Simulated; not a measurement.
# 5 guesses for ZrWSe3 and where they end

Level of theory: DFT PBE, scalar-relativistic, plane waves, PAW. All cells share a 420 eV cutoff and Γ-centred k meshes spaced about 0.3 Å⁻¹ or finer (0.25 for metals, 2π included). No spin polarisation in the final relaxations.

Each guess was relaxed in cell and atoms at zero pressure, within the symmetry of its start. These are static total energies at zero pressure. Coordination counts Se atoms around W and Zr (those within 1.25 times the shortest such distance or 1.15 times the sum of covalent radii, 1.27 where that leaves under three; a plus sign parts nearer from farther groups).

| guess | made from | start group | V start (Å³/atom) | end group | V end (Å³/atom) | coordination at the end | gap on mesh (eV) | E over the lowest end (meV/atom) |
| --- | --- | --- | --- | --- | --- | --- | --- | --- |
| 1 | a cell proposed by chemical analogy | R-3 | 22.7 | R-3 | 21.9 | Zr 6, W 6 | 0 | 30 |
| 2 | AlBiO3 type | R3c | 19.3 | R3c | 21.7 | Zr 6, W 6 | 0 | 2 |
| 3 | a cell proposed by chemical analogy | Cmcm | 22.5 | Cmcm | 20.0 | Zr 6+2, W 6 | 0 | 136 |
| 4 | a cell proposed by chemical analogy | P-3m1 | 22.0 | P-3m1 | 24.5 | Zr 3, W 6 | 0 | 0 |
| 5 | a cell proposed by chemical analogy | P3m1 | 21.9 | ? | ? | ? | ? | ? |

Guess 5 as it starts:

```
CELL_PARAMETERS angstrom
3.50000 0.00000 0.00000
-1.75000 3.03109 0.00000
0.00000 0.00000 10.30000
ATOMIC_POSITIONS crystal
Zr 0.00000 0.00000 0.49000
W 0.66667 0.33333 0.16500
Se 0.66667 0.33333 0.64000
Se 0.33333 0.66667 0.33000
Se 0.33333 0.66667 0.00000
```

Problem. Predict the end of this guess and its energy over the lowest end.

Solution. It ends in space group P3m1 (No. 156), with a = 3.407 Å, c = 10.663 Å, 21.4 Å³/atom and no gap. It lies 133 meV/atom over the lowest end, above guess 1 and within the noise of guess 3. Counting Se atoms around W and Zr, this end has Zr 3+3, W 6 and the lowest (guess 4) has Zr 3, W 6.

Space group P3m1 (No. 156). a = 3.407 Å, b = 3.407 Å, c = 10.663 Å, α = 90.00°, β = 90.00°, γ = 120.00°
```json
{"atom": "Zr", "site": "1a", "symmetry": "3m.", "x": "0.0000", "y": "0.0000", "z": "0.5140"}
{"atom": "W", "site": "1c", "symmetry": "3m.", "x": "0.6667", "y": "0.3333", "z": "0.1396"}
{"atom": "Se", "site": "1c", "symmetry": "3m.", "x": "0.6667", "y": "0.3333", "z": "0.6767"}
{"atom": "Se", "site": "1b", "symmetry": "3m.", "x": "0.3333", "y": "0.6667", "z": "0.3076"}
{"atom": "Se", "site": "1b", "symmetry": "3m.", "x": "0.3333", "y": "0.6667", "z": "0.9872"}
```

The zero of energy is the elements' standard structures at the same level; no fitted shifts are applied.

Problem. Is the lowest end bound against the elements?

Solution. Yes: its formation energy is −0.63 eV/atom. It lies below the elements, which doesn't yet make it stable against other compounds or structures.

The k mesh leaves some 4 meV/atom of noise in the energy of each metallic cell. No dispersion correction is applied, so the spacing and binding between layers, chains or molecules are poorly described (P-3m1, P3m1), and this can change margins and order among such cells. These runs have no spin–orbit coupling, which can matter for W. The zero gap of R3c may come from the functional, which often closes small gaps, or the cell may be a true semimetal. The reference form of Se is held partly by dispersion forces, which this level lacks. With atoms moved at random, P-3m1 came back. Without a clear test, and held by symmetry: R3c, R-3, P3m1 and Cmcm. A lower structure may well exist outside this small set. Some candidate types were left out of the draw beforehand, so a known form may be missing.

Time and hardware: 10 of the runs behind this (PBE cell relaxation; inputs of 5 to 10 atoms) needed 39 s to 11 min of wall time each (median 2.7 min), on one thread of Arm Neoverse V1. Launch command: `dft run input.yaml --threads 1 --pin off --max-ram 2560MiB --backend cpu --events-out ev --progress --plain --runs-dir out`. The hosts were shared, so the times are rough. The program was a development build.
